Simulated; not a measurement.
The elements of this relaxed trial crystal are hidden behind letters.

```
lattice vectors (Å)
  -1.3264    1.3264    5.2593
   1.3264   -1.3264    5.2593
   1.3264    1.3264   -5.2593
fractional positions
X 0.6718 0.6718 0.0000
X 0.3282 0.3282 0.0000
Z 0.0000 0.0000 0.0000
```

These are results of DFT PBE, scalar-relativistic, plane waves, PAW, not measurements. Cutoff 420 eV, Γ-centred 24×24×24 mesh (3-atom cell), Gaussian smearing of 0.10 eV, no spin polarisation.

```
Space group                                 : I4/mmm (No. 139)
Conventional cell                           : a = 2.653 Å, c = 10.519 Å
Volume per atom                             : 12.34 Å³
Density                                     : 13.54 g/cm³
Formation energy                            : +0.15 eV/atom
Gap on the 24×24×24 mesh of the 3-atom cell : 0 eV (a metal)
```

Energies are uncorrected and count from the elements' standard states at the same level.

Question: X is a d-block element of period 4 and Z is a d-block element of period 6. Which elements are they?

Answer: X = Co, Z = W, so the formula is Co2W. Density times volume gives a mean mass of 13.54 × 12.34/1.6605 = 100.6 u per atom, and this set has 100.6 u. Around Co lie 4 Co at 2.50 Å, 4 W at 2.60 Å and 4 Co at 2.65 Å; W has 8 Co at 2.60 Å and 4 W at 2.65 Å. Other sets within the hints have nearly the same mass, so mass alone doesn't settle it; this one was computed.

These runs have no spin–orbit coupling, which can matter for W. Trial moments died out on the coarse mesh, so the last step has no spin; another magnetic start might hold. Symmetry constrained the relaxation, so the result can be a saddle point.

Wall time of the runs with 3 atoms in the input, where recorded: PBE single point, 33 s; PBE cell relaxation (2 runs), 1.9 to 3.4 min each. They ran on 4 threads of Intel Xeon at 2.5 GHz (Skylake/Cascade Lake). Launch command: `dft run input.yaml --threads 4 --pin off --max-ram 8192MiB --backend cpu --events-out ev --progress --plain --runs-dir out`. The times give a sense of scale, and aren't a controlled comparison. The hosts were shared, so the times are rough. The program was a development build.
